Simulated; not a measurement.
This is a relaxation of cell and atoms with the program on a 6-atom cell of ZrTiO4 built on the anatase structure (relaxed group I-4m2); the level of theory is PBE. It starts from a guessed cell.

```yaml
crystal:
  lattice:
    - [-1.9299549, 1.9299549, 4.90584624]
    - [1.9299549, -1.9299549, 4.90584624]
    - [1.9299549, 1.9299549, -4.90584624]
  atoms:
    - { symbol: Ti, position: [0.0, 0.0, 0.0] }
    - { symbol: Zr, position: [0.75, 0.25, 0.5] }
    - { symbol: O, position: [0.95715212, 0.45715212, 0.5] }
    - { symbol: O, position: [0.20715212, 0.20715212, 0.0] }
    - { symbol: O, position: [0.54284788, 0.04284788, 0.5] }
    - { symbol: O, position: [0.79284788, 0.79284788, 0.0] }
kpoints:
  mp_grid: { grid: [8, 8, 8] }
hamiltonian:
  xc: pbe
scf:
  occupations: { method: fermi_dirac, width: 0.02 }
relax:
  f_tol: 0.005
  cell: {}
output:
  write_density: true
  write_potential: true
  elf: true
  volumetric_format: npy
```

The trajectory has 9 recorded frames, each with fractional positions and then forces in eV/Å along x, y and z. Some frames, the last among them, repeat a geometry solved again on a basis re-selected at its cell; pressure is positive in compression.

Step 1: energy 0.0 meV/atom from step 1, largest force component 2.258 eV/Å, pressure +17.74 GPa; a = 5.614 Å, b = 5.614 Å, c = 5.614 Å, α = 139.79°, β = 139.79°, γ = 58.18°
```
Ti 0.0000 0.0000 0.0000     0.000   0.000   0.000
Zr 0.7500 0.2500 0.5000     0.000   0.000   0.000
O  0.9572 0.4572 0.5000     0.000   0.000   2.258
O  0.2072 0.2072 0.0000     0.000   0.000  -1.743
O  0.5428 0.0428 0.5000     0.000   0.000  -2.258
O  0.7928 0.7928 0.0000     0.000   0.000   1.743
```

Step 2: energy -100.6 meV/atom from step 1, largest force component 0.410 eV/Å, pressure -0.46 GPa; a = 5.789 Å, b = 5.789 Å, c = 5.789 Å, α = 140.29°, β = 140.29°, γ = 57.42°
```
Ti 0.0000 0.0000 0.0000     0.000   0.000   0.000
Zr 0.7500 0.2500 0.5000     0.000   0.000   0.000
O  0.9626 0.4626 0.5000     0.000   0.000   0.278
O  0.1968 0.1968 0.0000     0.000   0.000  -0.410
O  0.5374 0.0374 0.5000     0.000   0.000  -0.278
O  0.8032 0.8032 0.0000     0.000   0.000   0.410
```

Step 3: energy -103.4 meV/atom from step 1, largest force component 0.056 eV/Å, pressure -0.06 GPa; a = 5.800 Å, b = 5.800 Å, c = 5.800 Å, α = 140.47°, β = 140.47°, γ = 57.14°
```
Ti 0.0000 0.0000 0.0000     0.000   0.000   0.000
Zr 0.7500 0.2500 0.5000     0.000   0.000   0.000
O  0.9636 0.4636 0.5000     0.000   0.000   0.056
O  0.1940 0.1940 0.0000     0.000   0.000   0.043
O  0.5364 0.0364 0.5000     0.000   0.000  -0.056
O  0.8060 0.8060 0.0000     0.000   0.000  -0.043
```

Q: How does the relaxation go on, and where does it end?

A:
Step 4: energy -103.5 meV/atom from step 1, largest force component 0.021 eV/Å, pressure +0.02 GPa; a = 5.801 Å, b = 5.801 Å, c = 5.801 Å, α = 140.50°, β = 140.50°, γ = 57.09°
```
Ti 0.0000 0.0000 0.0000     0.000   0.000   0.000
Zr 0.7500 0.2500 0.5000     0.000   0.000   0.000
O  0.9638 0.4638 0.5000     0.000   0.000   0.021
O  0.1940 0.1940 0.0000     0.000   0.000   0.020
O  0.5362 0.0362 0.5000     0.000   0.000  -0.021
O  0.8060 0.8060 0.0000     0.000   0.000  -0.020
```

Step 5: energy -103.5 meV/atom from step 1, largest force component 0.003 eV/Å, pressure -0.01 GPa; a = 5.805 Å, b = 5.805 Å, c = 5.805 Å, α = 140.55°, β = 140.55°, γ = 57.01°
```
Ti 0.0000 0.0000 0.0000     0.000   0.000   0.000
Zr 0.7500 0.2500 0.5000     0.000   0.000   0.000
O  0.9639 0.4639 0.5000     0.000   0.000  -0.003
O  0.1940 0.1940 0.0000     0.000   0.000   0.000
O  0.5361 0.0361 0.5000     0.000   0.000   0.003
O  0.8060 0.8060 0.0000     0.000   0.000   0.000
```

Step 6: energy -108.9 meV/atom from step 1, largest force component 0.006 eV/Å, pressure +0.64 GPa; a = 5.805 Å, b = 5.805 Å, c = 5.805 Å, α = 140.55°, β = 140.55°, γ = 57.01°
```
Ti 0.0000 0.0000 0.0000     0.000   0.000   0.000
Zr 0.7500 0.2500 0.5000     0.000   0.000   0.000
O  0.9639 0.4639 0.5000     0.000   0.000  -0.006
O  0.1940 0.1940 0.0000     0.000   0.000   0.001
O  0.5361 0.0361 0.5000     0.000   0.000   0.006
O  0.8060 0.8060 0.0000     0.000   0.000  -0.001
```

Step 7: energy -108.9 meV/atom from step 1, largest force component 0.011 eV/Å, pressure -0.02 GPa; a = 5.821 Å, b = 5.821 Å, c = 5.821 Å, α = 140.66°, β = 140.66°, γ = 56.85°
```
Ti 0.0000 0.0000 0.0000     0.000   0.000   0.000
Zr 0.7500 0.2500 0.5000     0.000   0.000   0.000
O  0.9635 0.4635 0.5000     0.000   0.000  -0.011
O  0.1937 0.1937 0.0000     0.000   0.000  -0.001
O  0.5365 0.0365 0.5000     0.000   0.000   0.011
O  0.8063 0.8063 0.0000     0.000   0.000   0.001
```

Step 8: energy -108.9 meV/atom from step 1, largest force component 0.001 eV/Å, pressure 0.00 GPa; a = 5.825 Å, b = 5.825 Å, c = 5.825 Å, α = 140.71°, β = 140.71°, γ = 56.78°
```
Ti 0.0000 0.0000 0.0000     0.000   0.000   0.000
Zr 0.7500 0.2500 0.5000     0.000   0.000   0.000
O  0.9633 0.4633 0.5000     0.000   0.000   0.001
O  0.1936 0.1936 0.0000     0.000   0.000   0.000
O  0.5367 0.0367 0.5000     0.000   0.000  -0.001
O  0.8064 0.8064 0.0000     0.000   0.000   0.000
```

Step 9: energy -109.1 meV/atom from step 1, largest force component 0.001 eV/Å, pressure +0.01 GPa; a = 5.825 Å, b = 5.825 Å, c = 5.825 Å, α = 140.71°, β = 140.71°, γ = 56.78°
```
Ti 0.0000 0.0000 0.0000     0.000   0.000   0.000
Zr 0.7500 0.2500 0.5000     0.000   0.000   0.000
O  0.9633 0.4633 0.5000     0.000   0.000   0.001
O  0.1936 0.1936 0.0000     0.000   0.000   0.000
O  0.5367 0.0367 0.5000     0.000   0.000  -0.001
O  0.8064 0.8064 0.0000     0.000   0.000   0.000
```

In 7 steps the volume changed by +7.6 %; between the first SCF and the last, each on a basis chosen for its cell, the energy fell by 109 meV an atom. Final cell: it is tetragonal, I-4m2 (No. 119); conventional cell a = 3.917 Å, c = 10.249 Å, 13.10 Å³ an atom. Around Ti lie 6 O at 1.98–1.99 Å; around Zr lie 6 O at 2.04–2.19 Å; around O lie 2 Ti at 1.99 Å and 1 Zr at 2.19 Å; around O lie 1 Ti at 1.98 Å and 2 Zr at 2.04 Å.

Command: `dft run input.yaml --threads 4 --pin off --max-ram 6451MiB --backend cpu --events-out ev --progress --plain --runs-dir out`. Wall time 33 s on 4 threads of Arm Neoverse V2 (shared host), load about 0.3 per core; peak host memory 0.49 GiB.

No spin polarisation. The prototype was imposed, so other structures may be more stable.
